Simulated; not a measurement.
# YbO (rocksalt): equation of state

How stiff is YbO (rocksalt)? Energies and pressures are computed at volumes on both sides of the relaxed cell and fitted.

Computed with an electronic-structure code (DFT r²SCAN, scalar-relativistic, plane waves, PAW, unless a step's input says otherwise).

3 further runs of the same task are left out: 1 that didn't finish, 2 set aside as unsound or not needed.

## 1. The structure to begin with

Symmetry: Fm-3m, No. 225, cubic system. The conventional cell has a = 4.771 Å, b = 4.771 Å, c = 4.771 Å, α = 90.00°, β = 90.00°, γ = 90.00°. Yb (site symmetry m-3m) has 6 O at 2.39 Å as nearest neighbours. Around O (site symmetry m-3m) lie 6 Yb at 2.39 Å.

Structure file:

```cif
data_structure
_symmetry_space_group_name_H-M 'Fm-3m'
_symmetry_Int_Tables_number 225
_cell_length_a 4.7707
_cell_length_b 4.7707
_cell_length_c 4.7707
_cell_angle_alpha 90.000
_cell_angle_beta 90.000
_cell_angle_gamma 90.000
_cell_volume 108.58
loop_
_atom_site_label
_atom_site_type_symbol
_atom_site_symmetry_multiplicity
_atom_site_Wyckoff_symbol
_atom_site_fract_x
_atom_site_fract_y
_atom_site_fract_z
_atom_site_occupancy
Yb1 Yb 4 b 0.50000 0.00000 0.00000 1
O1 O 4 a 0.00000 0.00000 0.00000 1
```

This cell comes from an earlier session at r²SCAN: 13.573 Å³/atom at 0.01 GPa, on a 12×12×12 mesh.

Volume factors to run: 0.980, 1.020, 0.960, 1.040, 1.070.

## 2. Volume × 0.980

input.yaml reads:

```yaml
crystal:
  lattice:
    - [0.0, 2.3693469877, 2.3693469877]
    - [2.3693469877, 0.0, 2.3693469877]
    - [2.3693469877, 2.3693469877, 0.0]
  atoms:
    - { symbol: Yb, position: [0.5, 0.5, 0.5] }
    - { symbol: O, position: [0.0, 0.0, 0.0] }
basis:
  ecutwfc: 500
  ecutrho_ratio: 4
kpoints:
  mp_grid: { grid: [12, 12, 12] }
hamiltonian:
  xc: r2scan
scf:
  occupations: { method: gaussian, width: 0.05 }
output:
  forces: true
  stress: true
  eigenvalues: true
```

The run is started by

```sh
$ dft run input.yaml --threads 2 --pin off --max-ram 2662MiB --backend cpu --events-out ev --progress --plain --runs-dir out
```

Standard output, shortened:

```text
Warning: RAYON_NUM_THREADS=2 ignored (pool sized by the plan → 2); use --threads N
[...]
Pseudopotentials: kind: paw
Pseudopotential: Yb, paw, valence charge 24, recommended cutoff 500 eV (meta_gga), Yb.paw
Pseudopotential: O, paw, valence charge 6, recommended cutoff 500 eV (meta_gga), O.paw
Functional definition: r2SCAN
[...]
Crystal: 2 atoms, lattice volume = 26.602 Å³
Basis set: ecut = 500 eV, 645 PW (Γ), exchange–correlation on 100×100×100 points (64 copies of the dense FFT grid, shifted against one another)
Bands: 19, of which v1, the nominal top of the filled ones, is band 15 counted from 1 (14 counted from 0)
Symmetry: 48 space group operations
Space group: Fm-3m (ITA 225), of the structure as read, at distance tolerance 3.0e-5 Å
k-points: 72 of 1728
[...]
SCF iter   1: F=—  HF=-14378.185577 eV  |F-HF|=—  |Δ(HF+E_count)|=         —  Δρ=4.54e-2  dr2=4.26e-1  dr2_τ=5.91e-2  ethr=1.77e-3  ⟨swp⟩=5.6  Hψ=7915  notcnv=0
[...]
SCF iter  10: F=-14378.166373 eV  HF=-14378.166373 eV  |F-HF|=6.34e-8  |Δ(HF+E_count)|=   5.06e-7  Δρ=1.35e-5  dr2=3.60e-8  dr2_τ=4.34e-9  ethr=3.33e-10  ⟨swp⟩=6.1  Hψ=8797  notcnv=0
[...]
SCF converged after 10 iterations
Free energy (F): -14378.166373 eV
[...]
E sigma→0 (E₀):  -14378.165829 eV
Entropy (-TS):   -0.001088 eV (-0.544 meV/atom)
Fermi energy:    18.218397 eV
[...]
--- Forces (eV/Å), atoms counted from 1 ---
  atom   1  Yb     0.00000000     0.00000000    -0.00000000
  atom   2  O     -0.00000000    -0.00000000     0.00000000
[...]
--- Stress (GPa, compression-positive) ---
        2.804323       0.000000      -0.000000
        0.000000       2.804323      -0.000000
       -0.000000       0.000000       2.804323
  P = ⅓ Tr σ = 2.8043 GPa (28.043 kbar)
--- Band table (eV; the first three rows and the last of 72) ---
  k-point 0: bands = ["-34.9326", "-6.3760", "-6.3760", "-6.3760", "-3.3046", "13.1523", "13.1523", "13.1523", "17.6428", "17.9562", "17.9562", "17.9562", "18.2345", "18.2345", "18.2345", "18.4455", "20.8911", "20.8911", "20.8911"]
[...]
```

Wall time 3.8 s (2 threads of Arm Neoverse V1, shared host); peak memory 0.4 GiB.

Result: volume 13.301 Å³/atom, pressure 2.80 GPa, a metal on this mesh.

## 3. At 1.020 of the relaxed volume

input.yaml: that of step 2 with these lines changed.

```diff
@@ -2,5 +2,5 @@
   lattice:
-    - [0.0, 2.3693469877, 2.3693469877]
-    - [2.3693469877, 0.0, 2.3693469877]
-    - [2.3693469877, 2.3693469877, 0.0]
+    - [0.0, 2.4011540984, 2.4011540984]
+    - [2.4011540984, 0.0, 2.4011540984]
+    - [2.4011540984, 2.4011540984, 0.0]
   atoms:
```

The run is started by

```sh
$ dft run input.yaml --threads 2 --pin off --max-ram 2662MiB --backend cpu --events-out ev --progress --plain --runs-dir out
```

Standard output, shortened:

```text
Warning: RAYON_NUM_THREADS=2 ignored (pool sized by the plan → 2); use --threads N
[...]
Pseudopotentials: kind: paw
Pseudopotential: Yb, paw, valence charge 24, recommended cutoff 500 eV (meta_gga), Yb.paw
Pseudopotential: O, paw, valence charge 6, recommended cutoff 500 eV (meta_gga), O.paw
Functional definition: r2SCAN
[...]
Crystal: 2 atoms, lattice volume = 27.688 Å³
Basis set: ecut = 500 eV, 725 PW (Γ), exchange–correlation on 100×100×100 points (64 copies of the dense FFT grid, shifted against one another)
Bands: 19, of which v1, the nominal top of the filled ones, is band 15 counted from 1 (14 counted from 0)
Symmetry: 48 space group operations
Space group: Fm-3m (ITA 225), of the structure as read, at distance tolerance 3.0e-5 Å
k-points: 72 of 1728
[...]
SCF iter   1: F=—  HF=-14378.198020 eV  |F-HF|=—  |Δ(HF+E_count)|=         —  Δρ=4.51e-2  dr2=4.40e-1  dr2_τ=5.10e-2  ethr=1.77e-3  ⟨swp⟩=5.3  Hψ=7863  notcnv=0
[...]
SCF iter  11: F=-14378.166823 eV  HF=-14378.166823 eV  |F-HF|=1.41e-9  |Δ(HF+E_count)|=   2.21e-8  Δρ=2.85e-6  dr2=2.17e-9  dr2_τ=1.02e-10  ethr=3.33e-10  ⟨swp⟩=6.0  Hψ=6404  notcnv=0
[...]
SCF converged after 11 iterations
Free energy (F): -14378.166823 eV
[...]
E sigma→0 (E₀):  -14378.166305 eV
Entropy (-TS):   -0.001037 eV (-0.518 meV/atom)
Fermi energy:    17.470541 eV
[...]
--- Forces (eV/Å), atoms counted from 1 ---
  atom   1  Yb     0.00000000    -0.00000000    -0.00000000
  atom   2  O     -0.00000000     0.00000000     0.00000000
[...]
--- Stress (GPa, compression-positive) ---
       -2.446813       0.000000      -0.000000
        0.000000      -2.446813      -0.000000
        0.000000      -0.000000      -2.446813
  P = ⅓ Tr σ = -2.4468 GPa (-24.468 kbar)
--- Band table (eV; the first three rows and the last of 72) ---
  k-point 0: bands = ["-35.6924", "-7.1806", "-7.1806", "-7.1806", "-3.8807", "12.5056", "12.5056", "12.5056", "16.9373", "17.2270", "17.2270", "17.2270", "17.4420", "17.4791", "17.4791", "17.4791", "20.1443", "20.1443", "20.1443"]
[...]
```

Wall time 4.7 s (2 threads of Arm Neoverse V1, shared host); peak memory 0.41 GiB.

This gives: volume 13.844 Å³/atom, pressure -2.45 GPa, no gap.

## 4. Volume × 0.960

input.yaml: that of step 3 with these lines changed.

```diff
@@ -2,5 +2,5 @@
   lattice:
-    - [0.0, 2.4011540984, 2.4011540984]
-    - [2.4011540984, 0.0, 2.4011540984]
-    - [2.4011540984, 2.4011540984, 0.0]
+    - [0.0, 2.3531180743, 2.3531180743]
+    - [2.3531180743, 0.0, 2.3531180743]
+    - [2.3531180743, 2.3531180743, 0.0]
   atoms:
```

The run is started by

```sh
$ dft run input.yaml --threads 2 --pin off --max-ram 2662MiB --backend cpu --events-out ev --progress --plain --runs-dir out
```

Standard output, shortened:

```text
Warning: RAYON_NUM_THREADS=2 ignored (pool sized by the plan → 2); use --threads N
[...]
Pseudopotentials: kind: paw
Pseudopotential: Yb, paw, valence charge 24, recommended cutoff 500 eV (meta_gga), Yb.paw
Pseudopotential: O, paw, valence charge 6, recommended cutoff 500 eV (meta_gga), O.paw
Functional definition: r2SCAN
[...]
Crystal: 2 atoms, lattice volume = 26.059 Å³
Basis set: ecut = 500 eV, 645 PW (Γ), exchange–correlation on 100×100×100 points (64 copies of the dense FFT grid, shifted against one another)
Bands: 19, of which v1, the nominal top of the filled ones, is band 15 counted from 1 (14 counted from 0)
Symmetry: 48 space group operations
Space group: Fm-3m (ITA 225), of the structure as read, at distance tolerance 3.0e-5 Å
k-points: 72 of 1728
[...]
SCF iter   1: F=—  HF=-14378.164071 eV  |F-HF|=—  |Δ(HF+E_count)|=         —  Δρ=4.55e-2  dr2=4.17e-1  dr2_τ=6.40e-2  ethr=1.77e-3  ⟨swp⟩=5.7  Hψ=7995  notcnv=0
[...]
SCF iter  11: F=-14378.151680 eV  HF=-14378.151680 eV  |F-HF|=5.42e-10  |Δ(HF+E_count)|=   1.31e-7  Δρ=3.28e-6  dr2=8.48e-10  dr2_τ=6.91e-10  ethr=3.33e-10  ⟨swp⟩=4.0  Hψ=6612  notcnv=0
[...]
SCF converged after 11 iterations
Free energy (F): -14378.151680 eV
[...]
E sigma→0 (E₀):  -14378.151115 eV
Entropy (-TS):   -0.001130 eV (-0.565 meV/atom)
Fermi energy:    18.613123 eV
[...]
--- Forces (eV/Å), atoms counted from 1 ---
  atom   1  Yb     0.00000000    -0.00000000    -0.00000000
  atom   2  O     -0.00000000     0.00000000    -0.00000000
[...]
--- Stress (GPa, compression-positive) ---
        5.929815      -0.000000       0.000000
        0.000000       5.929815      -0.000000
        0.000000      -0.000000       5.929815
  P = ⅓ Tr σ = 5.9298 GPa (59.298 kbar)
--- Band table (eV; the first three rows and the last of 72) ---
  k-point 0: bands = ["-34.5329", "-5.9512", "-5.9512", "-5.9512", "-2.9975", "13.4959", "13.4959", "13.4959", "18.0148", "18.3411", "18.3411", "18.3411", "18.6340", "18.6340", "18.6340", "18.9801", "21.2854", "21.2854", "21.2854"]
[...]
```

Wall time 3.8 s (2 threads of Arm Neoverse V1, shared host); peak memory 0.4 GiB.

Result: volume 13.030 Å³/atom, pressure 5.93 GPa, a metal on this mesh.

## 5. Scaling the volume by 1.040

input.yaml: that of step 4 with these lines changed.

```diff
@@ -2,5 +2,5 @@
   lattice:
-    - [0.0, 2.3531180743, 2.3531180743]
-    - [2.3531180743, 0.0, 2.3531180743]
-    - [2.3531180743, 2.3531180743, 0.0]
+    - [0.0, 2.416746445, 2.416746445]
+    - [2.416746445, 0.0, 2.416746445]
+    - [2.416746445, 2.416746445, 0.0]
   atoms:
@@ -21 +21,5 @@
   eigenvalues: true
+  write_density: true
+  write_potential: true
+  elf: true
+  volumetric_format: npy
```

The run is started by

```sh
$ dft run input.yaml --threads 2 --pin off --max-ram 2662MiB --backend cpu --events-out ev --progress --plain --runs-dir out
```

Standard output, shortened:

```text
Warning: RAYON_NUM_THREADS=2 ignored (pool sized by the plan → 2); use --threads N
[...]
Pseudopotentials: kind: paw
Pseudopotential: Yb, paw, valence charge 24, recommended cutoff 500 eV (meta_gga), Yb.paw
Pseudopotential: O, paw, valence charge 6, recommended cutoff 500 eV (meta_gga), O.paw
Functional definition: r2SCAN
[...]
Crystal: 2 atoms, lattice volume = 28.231 Å³
Basis set: ecut = 500 eV, 725 PW (Γ), exchange–correlation on 100×100×100 points (64 copies of the dense FFT grid, shifted against one another)
Bands: 19, of which v1, the nominal top of the filled ones, is band 15 counted from 1 (14 counted from 0)
Symmetry: 48 space group operations
Space group: Fm-3m (ITA 225), of the structure as read, at distance tolerance 3.0e-5 Å
k-points: 72 of 1728
[...]
SCF iter   1: F=—  HF=-14378.191143 eV  |F-HF|=—  |Δ(HF+E_count)|=         —  Δρ=4.45e-2  dr2=4.40e-1  dr2_τ=4.77e-2  ethr=1.77e-3  ⟨swp⟩=5.3  Hψ=7697  notcnv=0
[...]
SCF iter  11: F=-14378.154725 eV  HF=-14378.154725 eV  |F-HF|=1.46e-9  |Δ(HF+E_count)|=   7.31e-8  Δρ=1.87e-6  dr2=8.05e-10  dr2_τ=7.80e-11  ethr=3.33e-10  ⟨swp⟩=8.5  Hψ=10953  notcnv=0
[...]
SCF converged after 11 iterations
Free energy (F): -14378.154725 eV
[...]
E sigma→0 (E₀):  -14378.154233 eV
Entropy (-TS):   -0.000984 eV (-0.492 meV/atom)
Fermi energy:    17.117327 eV
[...]
--- Forces (eV/Å), atoms counted from 1 ---
  atom   1  Yb     0.00000000     0.00000000    -0.00000000
  atom   2  O     -0.00000000     0.00000000     0.00000000
[...]
--- Stress (GPa, compression-positive) ---
       -4.657841       0.000000      -0.000000
       -0.000000      -4.657841       0.000000
        0.000000       0.000000      -4.657841
  P = ⅓ Tr σ = -4.6578 GPa (-46.578 kbar)
--- Band table (eV; the first three rows and the last of 72) ---
  k-point 0: bands = ["-36.0530", "-7.5615", "-7.5615", "-7.5615", "-4.1512", "12.2010", "12.2010", "12.2010", "16.6032", "16.8821", "16.8821", "16.8821", "16.9711", "17.1223", "17.1223", "17.1223", "19.7905", "19.7905", "19.7905"]
[...]
```

It took 5.3 s on 2 threads of Arm Neoverse V1, shared host; peak memory 0.41 GiB.

In short: volume 14.115 Å³/atom, pressure -4.66 GPa, metallic.

Axes a, b and c in the maps are those of this run's conventional cell (a, b, c = 4.833, 4.833, 4.833 Å).

Density in a lattice plane of the grid's cell (edges 4.83 and 4.83 Å, at 0.000 of the third edge), which holds Yb and O.

Ten even steps from ' ' (0.09 e/Å³) to '@' (41.03 e/Å³):
```
....              ..--++##++--..              ..
                    ..::--::..                  
                                                
                                                
                                                
                                                
                                                
--::..                                      ..::
##++--..              ......              ..--++
@@%%==..            ..........            ..==%%
##++--..              ......              ..--++
--::..                                      ..::
                                                
                                                
                                                
                                                
                                                
                    ..::--::..                  
....              ..--++##++--..              ..
......            ..==%%@@%%==..            ....
```
Columns run along the first of these edges and rows up along the second, over one cell in 24 and 20 even steps from the bottom left corner. Atoms in the plane (fractional): Yb at (0.00, 0.50), Yb at (0.50, 0.00), O at (0.00, 0.00), O at (0.50, 0.50).

ELF in the same plane.

Ten even steps from ' ' (0.05) to '@' (0.81):
```
++##@@@@%%--  ::**@@@@@@%%@@@@@@**::  --%%@@@@##
@@@@@@@@##::  ..==##@@@@@@@@@@##++..  ::##@@@@@@
@@@@@@##++::    ::++##%%%%%%##++::    ::++##@@@@
======--::        ..::------::..        ::--====
                                                
----::..        ::--==========--::        ..::--
%%%%##++::    ::++##@@@@@@@@@@##++::    ::++##%%
@@@@@@##==..  ::##@@@@@@@@@@@@@@##::  ..++##@@@@
%%@@@@@@**::  --%%@@@@##++##@@@@%%--  ::**@@@@@@
**%%@@@@##--  --%%@@%%++::++%%@@%%--  --##@@@@%%
%%@@@@@@**::  --%%@@@@##++##@@@@%%--  ::**@@@@@@
@@@@@@##++..  ::##@@@@@@@@@@@@@@##::  ..==##@@@@
%%%%##++::    ::++##@@@@@@@@@@##++::    ::++##%%
----::..        ::--==========--::        ..::--
                                                
======--::        ..::------::..        ::--====
@@@@@@##++::    ::++##%%%%%%##++::    ::++##@@@@
@@@@@@@@##::  ..++##@@@@@@@@@@##==..  ::##@@@@@@
++##@@@@%%--  ::**@@@@@@%%@@@@@@**::  --%%@@@@##
::++%%@@%%--  --##@@@@%%**%%@@@@##--  --%%@@%%++
```
Columns run along the first of these edges and rows up along the second, over one cell in 24 and 20 even steps from the bottom left corner. Atoms in the plane (fractional): Yb at (0.00, 0.50), Yb at (0.50, 0.00), O at (0.00, 0.00), O at (0.50, 0.50).

Both are smooth fields of the valence electrons: close to the nuclei they are not physical.

Maxima of ELF outside the ion cores: 0.82 in the shell around O, 0.6 Å from O.

## 6. At 1.070 of the relaxed volume

input.yaml reads:

```yaml
crystal:
  lattice:
    - [0.0, 2.4397644632, 2.4397644632]
    - [2.4397644632, 0.0, 2.4397644632]
    - [2.4397644632, 2.4397644632, 0.0]
  atoms:
    - { symbol: Yb, position: [0.5, 0.5, 0.5] }
    - { symbol: O, position: [0.0, 0.0, 0.0] }
basis:
  ecutwfc: 500
  ecutrho_ratio: 4
kpoints:
  mp_grid: { grid: [12, 12, 12] }
hamiltonian:
  xc: r2scan
scf:
  occupations: { method: gaussian, width: 0.05 }
output:
  forces: true
  stress: true
  eigenvalues: true
```

The run is started by

```sh
$ dft run input.yaml --threads 2 --pin off --max-ram 2662MiB --backend cpu --events-out ev --progress --plain --runs-dir out
```

Standard output, shortened:

```text
Warning: RAYON_NUM_THREADS=2 ignored (pool sized by the plan → 2); use --threads N
[...]
Pseudopotentials: kind: paw
Pseudopotential: Yb, paw, valence charge 24, recommended cutoff 500 eV (meta_gga), Yb.paw
Pseudopotential: O, paw, valence charge 6, recommended cutoff 500 eV (meta_gga), O.paw
Functional definition: r2SCAN
[...]
Crystal: 2 atoms, lattice volume = 29.045 Å³
Basis set: ecut = 500 eV, 725 PW (Γ), exchange–correlation on 108×108×108 points (64 copies of the dense FFT grid, shifted against one another)
Bands: 19, of which v1, the nominal top of the filled ones, is band 15 counted from 1 (14 counted from 0)
Symmetry: 48 space group operations
Space group: Fm-3m (ITA 225), of the structure as read, at distance tolerance 3.1e-5 Å
k-points: 72 of 1728
[...]
SCF iter   1: F=—  HF=-14378.167121 eV  |F-HF|=—  |Δ(HF+E_count)|=         —  Δρ=4.36e-2  dr2=4.37e-1  dr2_τ=4.35e-2  ethr=1.77e-3  ⟨swp⟩=5.7  Hψ=7319  notcnv=0
[...]
SCF iter  10: F=-14378.123550 eV  HF=-14378.123550 eV  |F-HF|=1.22e-7  |Δ(HF+E_count)|=   2.74e-7  Δρ=1.89e-5  dr2=6.81e-8  dr2_τ=8.31e-9  ethr=3.33e-10  ⟨swp⟩=5.4  Hψ=7967  notcnv=0
[...]
SCF converged after 10 iterations
Free energy (F): -14378.123550 eV
[...]
E sigma→0 (E₀):  -14378.123095 eV
Entropy (-TS):   -0.000910 eV (-0.455 meV/atom)
Fermi energy:    16.610199 eV
[...]
--- Forces (eV/Å), atoms counted from 1 ---
  atom   1  Yb     0.00000000     0.00000000     0.00000000
  atom   2  O     -0.00000000     0.00000000    -0.00000000
[...]
--- Stress (GPa, compression-positive) ---
       -7.520046       0.000000       0.000000
       -0.000000      -7.520046       0.000000
       -0.000000      -0.000000      -7.520046
  P = ⅓ Tr σ = -7.5200 GPa (-75.200 kbar)
--- Band table (eV; the first three rows and the last of 72) ---
  k-point 0: bands = ["-36.5728", "-8.1090", "-8.1090", "-8.1090", "-4.5369", "11.7660", "11.7660", "11.7660", "16.1222", "16.2996", "16.3856", "16.3856", "16.3856", "16.6096", "16.6096", "16.6096", "19.2820", "19.2820", "19.2820"]
[...]
```

It took 4.6 s on 2 threads of Arm Neoverse V1, shared host; peak memory 0.42 GiB.

Read off: volume 14.523 Å³/atom, pressure -7.52 GPa, no gap.

## 7. Energy and pressure against volume

Energies have the smearing extrapolated to zero and count from the lowest point.

| volume (Å³/atom) | energy (meV/atom) | pressure (GPa) | gap (eV) |
| --- | --- | --- | --- |
| 13.030 | 9.70 | 5.93 | metal |
| 13.301 | 2.35 | 2.80 | metal |
| 13.573 | 0.00 | 0.01 | metal |
| 13.844 | 2.11 | -2.45 | metal |
| 14.115 | 8.14 | -4.66 | metal |
| 14.523 | 23.71 | -7.52 | metal |

volume (Å³/atom), energy (meV/atom) and a bar:
```
    13.03        9.7 ############
    13.30        2.3 ###
    13.57        0.0 
    13.84        2.1 ###
    14.12        8.1 ##########
    14.52       23.7 ##############################
```

## 8. What came out

| quantity | value |
| --- | --- |
| V0 | 13.575 Å³/atom |
| B0 | 131 GPa |
| B0′ | 4.9 |
| scatter of the fit | 0.006 meV/atom |

What this shows: The fitted minimum lies at 13.57 Å³/atom, and the bulk modulus is 131 GPa. One per cent of compression takes about 1.3 GPa. These are values at 0 K without zero-point motion. Spin polarisation wasn't allowed in this run. Without a U the filled Yb 4f bands lie too high, so the metal found here may be the functional's error. Spin–orbit coupling is left out, though the cell holds Yb; it splits the 4f levels.
